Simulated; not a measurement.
# Migration: an As vacancy in zincblende AlAs, 63 atoms, charge 0

Theory: DFT, PBEsol, PAW, plane waves.

Command:

```sh
dft run in.yaml --threads 8 --pin off --max-ram 118750MiB --runs-dir r --events-out ev --progress --plain --backend cuda --devices 0,
```

The input less its lattice and atoms (starting moments on atoms near the defect: 1 μB in all):

```yaml
crystal:
  symmetry: { detect: false }
kpoints:
  mp_grid: { grid: [1, 1, 1], shift: [0.25, 0.25, 0.25] }
hamiltonian:
  xc: pbesol
magnetization:
  spin_polarized: true
scf:
  occupations: { method: fermi_dirac, width: 0.01 }
neb:
  images: 5
  f_tol: 0.06
  max_iterations: 90
  relax_end_points: true
```

First end, relaxed:

```
Al As
1.0
    11.34820    0.00000    0.00000
     0.00000   11.34820    0.00000
     0.00000    0.00000   11.34820
Al As
32 31
Direct
  0.00032 0.00056 0.99996
  0.99873 0.99890 0.50023
  0.99877 0.50071 0.99838
  0.99912 0.50011 0.49979
  0.50050 0.99904 0.99841
  0.50011 0.99923 0.49986
  0.50002 0.50018 0.99883
  0.50755 0.50765 0.50670
  0.24979 0.25000 0.99869
  0.25006 0.25019 0.49923
  0.25343 0.74997 0.99709
  0.25158 0.74844 0.49935
  0.74969 0.25378 0.99678
  0.74834 0.25178 0.49934
  0.75057 0.75067 0.99994
  0.73756 0.73739 0.52137
  0.24976 0.99928 0.24948
  0.25344 0.99758 0.74946
  0.24989 0.49969 0.24959
  0.25148 0.49979 0.74787
  0.74978 0.99755 0.25310
  0.75056 0.00038 0.75006
  0.74838 0.49974 0.25104
  0.73717 0.52286 0.73703
  0.99906 0.24997 0.24941
  0.99712 0.25380 0.74933
  0.99732 0.74998 0.25318
  0.00011 0.75065 0.75025
  0.49952 0.25009 0.24963
  0.49965 0.25187 0.74791
  0.49959 0.74851 0.25111
  0.52182 0.73785 0.73780
  0.12521 0.12542 0.12485
  0.12445 0.12476 0.62500
  0.12443 0.62552 0.12419
  0.12494 0.62528 0.62476
  0.62535 0.12476 0.12411
  0.62509 0.12524 0.62476
  0.62509 0.62522 0.12464
  0.37486 0.37501 0.12389
  0.37624 0.37650 0.62217
  0.37620 0.87463 0.12485
  0.38236 0.86792 0.62516
  0.87436 0.37632 0.12476
  0.86757 0.38278 0.62515
  0.87513 0.87535 0.12583
  0.87279 0.87284 0.62518
  0.37495 0.12429 0.37462
  0.37625 0.12549 0.87396
  0.37604 0.62284 0.37564
  0.38218 0.62545 0.86758
  0.87433 0.12541 0.37588
  0.87510 0.12635 0.87469
  0.86795 0.62537 0.38188
  0.87286 0.62581 0.87261
  0.12422 0.37500 0.37453
  0.12517 0.37637 0.87392
  0.12526 0.87451 0.37595
  0.12618 0.87528 0.87477
  0.62272 0.37621 0.37559
  0.62535 0.38271 0.86737
  0.62536 0.86790 0.38203
  0.62579 0.87323 0.87270
```

The last end differs by the jump below and was relaxed too.

Atom 61 (As) jumps. The converged band:

```csv
image,path length (Å),energy (eV),x of the mover (Å),y (Å),z (Å)
0,0.00,0.000,7.097,4.343,9.843
1,0.85,0.179,7.115,4.567,9.600
2,1.69,1.469,6.843,5.024,9.108
3,2.54,1.993,6.575,5.534,8.570
4,3.70,1.681,6.654,6.217,7.909
5,4.86,0.367,6.937,6.858,7.295
6,6.02,0.000,7.098,7.013,7.173
```

Highest image (3):

```xyz
63
Lattice="11.3482 0.0000 0.0000 0.0000 11.3482 0.0000 0.0000 0.0000 11.3482" Properties=species:S:1:pos:R:3 pbc="T T T"
Al   11.3154    0.0748   11.3340
Al   11.3441   11.3371    5.6654
Al   11.3386    5.6869   11.3478
Al    0.0813    5.6621    5.5539
Al    5.6942   11.3090   11.3181
Al    5.7359   11.3081    5.7017
Al    5.7281    5.7202   11.1301
Al    5.6285    5.6046    5.9493
Al    2.8902    2.8475   11.3466
Al    2.6967    2.7235    5.5674
Al    2.7062    8.5828    0.0967
Al    2.8654    8.5129    5.6661
Al    8.4539    2.8081    0.0925
Al    8.5634    2.8778    5.6699
Al    8.5591    8.5116   11.3147
Al    8.5524    8.2278    5.9840
Al    2.8571   11.3445    2.8243
Al    2.9773    0.0288    8.5174
Al    2.9797    5.6745    2.8095
Al    2.7013    5.6669    8.4892
Al    8.5376   11.2522    2.9321
Al    8.4573   11.3417    8.4876
Al    8.4688    5.7091    2.8632
Al    8.7860    6.2731    7.9114
Al   11.3261    2.8457    2.7652
Al   11.3370    2.8425    8.5099
Al   11.3395    8.5227    2.8532
Al    0.0474    8.6189    8.5250
Al    5.6928    2.8506    2.8923
Al    5.6413    3.0739    8.3682
Al    5.7293    8.4899    2.8711
Al    5.6116    8.2208    8.6033
As    1.4472    1.4334    1.3971
As    1.4096    1.3533    7.1196
As    1.4034    7.0618    1.4920
As    1.3762    7.1429    7.0534
As    7.0799    1.3376    1.5029
As    7.0965    1.5097    7.1006
As    7.0980    7.0827    1.3423
As    4.4029    4.2666    1.3316
As    3.9541    4.1739    6.9938
As    4.2846    9.9115    1.4377
As    4.3640    9.8240    7.1240
As    9.8656    4.2953    1.4118
As   10.0312    4.3064    7.0280
As    9.9511    9.9457    1.4045
As    9.9224    9.9661    7.0885
As    4.2804    1.3728    4.2724
As    4.3998    1.5295    9.9077
As    4.3582    7.0656    4.3486
As    3.9983    7.0938   10.0310
As    9.9525    1.4335    4.2407
As    9.8309    1.4674    9.9119
As    9.9276    7.1074    4.2530
As   10.0067    7.1390    9.8913
As    1.4664    4.2395    4.1119
As    1.3874    4.2240    9.9687
As    1.4407    9.9352    4.2514
As    1.4560   10.0552    9.9380
As    7.0759    4.3227    4.3596
As    6.5746    5.5343    8.5696
As    7.1872    9.7674    4.4200
As    7.0667    9.8192    9.8585
```

(1) What are the barriers forward and back?

Time: 3 min of wall time on one NVIDIA GB300 with 8 processor threads, on a host shared with other runs; peak host memory 3.5 GiB.

Answers

(1) 1.993 eV forward and 1.993 eV back, at the single k point (¼, ¼, ¼) without its symmetry partners. The one k point singles out an axis, so the ends can be distorted along it and jumps that symmetry makes equal can differ. At the first end the four neighbours lie 2.14, 2.15, 2.16, 2.31 Å from the vacant site; one stands apart, as that axis makes it, so a match with measurement can be chance. The highest image climbed; that it is a first-order saddle isn't proved.
